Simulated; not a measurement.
Trial structures of MgSn4N: starts and ends

These are results of DFT PBE, scalar-relativistic, plane waves, PAW, not measurements. Settings: cutoff 420 eV, Γ-centred meshes spaced at most about 0.3 Å⁻¹, and about 0.25 Å⁻¹ or finer for metals (2π included), Gaussian smearing. No spin polarisation in the final relaxations.

Each guess was relaxed in cell and atoms at zero pressure, within the symmetry of its start. Temperature and zero-point effects are left out. Coordination counts Mg or Sn atoms around N (for each partner element, those within 1.25 times its shortest distance or 1.15 times the sum of covalent radii, where it is the nearest in units of that sum or under 1.3; the shortest distance is added where it exceeds 1.18 times the sum of covalent radii).

| guess | made from | start group | V start (Å³/atom) | end group | V end (Å³/atom) | coordination at the end | gap on mesh (eV) | E over the lowest end (meV/atom) |
| --- | --- | --- | --- | --- | --- | --- | --- | --- |
| 1 | ZrNbB4 type | P6/mmm | 21.4 | P6/mmm | 23.2 | N 2 from 3.0 Å | 0 | 251 |
| 2 | Na4TeSe type | P4/mmm | 27.8 | P4/mmm | 24.3 | N 8 from 2.7 Å | 0 | 0 |
| 3 | H4BrN type | P-43m | 19.7 | ? | ? | ? | ? | ? |
| 4 | random cell | P6/mmm | 26.7 | P6/mmm | 23.4 | N 2 from 2.9 Å | 0 | 119 |
| 5 | ErInNi4 type | F-43m | 21.6 | F-43m | 26.1 | N 12 from 3.5 Å | 0 | 543 |

Guess 3 as it starts:

```
Mg Sn N
1.0
     4.90701    0.00000    0.00000
     0.00000    4.90701    0.00000
     0.00000    0.00000    4.90701
Mg Sn N
1 4 1
Cartesian
  2.4535 2.4535 2.4535
  0.7262 0.7262 0.7262
  0.7262 4.1808 4.1808
  4.1808 4.1808 0.7262
  4.1808 0.7262 4.1808
  0.0000 0.0000 0.0000
```

Q: Fill in the missing row: what does this guess relax into, and where does it rank?

A: It ends in space group P-43m (No. 215), with a = 5.566 Å, 28.7 Å³/atom and no gap. It lies 51 meV/atom over the lowest end, above guess 2 and below guess 4. Counting Mg or Sn atoms around N, this end has N 4 and the lowest (guess 2) has N 8 from 2.7 Å.

Space group P-43m (No. 215). a = 5.566 Å, b = 5.566 Å, c = 5.566 Å, α = 90.00°, β = 90.00°, γ = 90.00°
```
atom  site  symmetry       x       y       z
  Mg    1b      -43m  0.5000  0.5000  0.5000
  Sn    4e       .3m  0.2221  0.2221  0.2221
   N    1a      -43m  0.0000  0.0000  0.0000
```

Formation energies are uncorrected and refer to the elements' standard structures at the same level (N₂ as a molecule). The references include grey tin.

Q: Is the lowest end bound against the elements?

A: No: its formation energy is +0.50 eV/atom. A positive value: parting into the elements would lower its energy.

A magnetic state wasn't ruled out in cells without spin, among them P6/mmm at 23.2 Å³/atom, F-43m. Cells relaxed within their symmetry can be saddle points. A lower structure may well exist outside this small set. Some types were kept out of the candidates beforehand, so the set may lack a known form.

Short contact to nitrogen alone does not decide the ranking. Where a shortest distance is listed, the energy rises as that distance grows, but guess 3 breaks the pattern: its Sn–N contacts have ordinary bond length, yet it lies above guess 2, where nitrogen has only long, weak contacts. Its tetrahedral NSn₄ units, with nitrogen at the centre, leave an open cell, so the gain in Sn–N bonding is probably outweighed by poorer metal–metal bonding. In guess 5 nitrogen is almost an isolated atom with an open 2p shell, so part of its high energy may come from missing exchange splitting.

The positive formation energy of the lowest end fits this picture: the very strong bond of N₂ is given up without normal Mg–N or Sn–N bonds in return. Magnesium binds nitrogen well in Mg₃N₂, so the result speaks against these arrangements, not against Mg–N bonding. The zero gap of guess 3 follows from its odd electron count per primitive cell when both spins are filled equally, and is no independent sign of metallic bonding.

Timing: 5 of the runs behind this (PBE cell relaxation; inputs of 6 atoms) took 2 to 6.3 min of wall time each (median 4.5 min), on one thread of Intel Xeon at 2.5 GHz (Skylake/Cascade Lake). Launch command: `dft run input.yaml --threads 1 --pin off --max-ram 2560MiB --backend cpu --events-out ev --progress --plain --runs-dir out`. The hosts were shared with other jobs. The program was a development build.
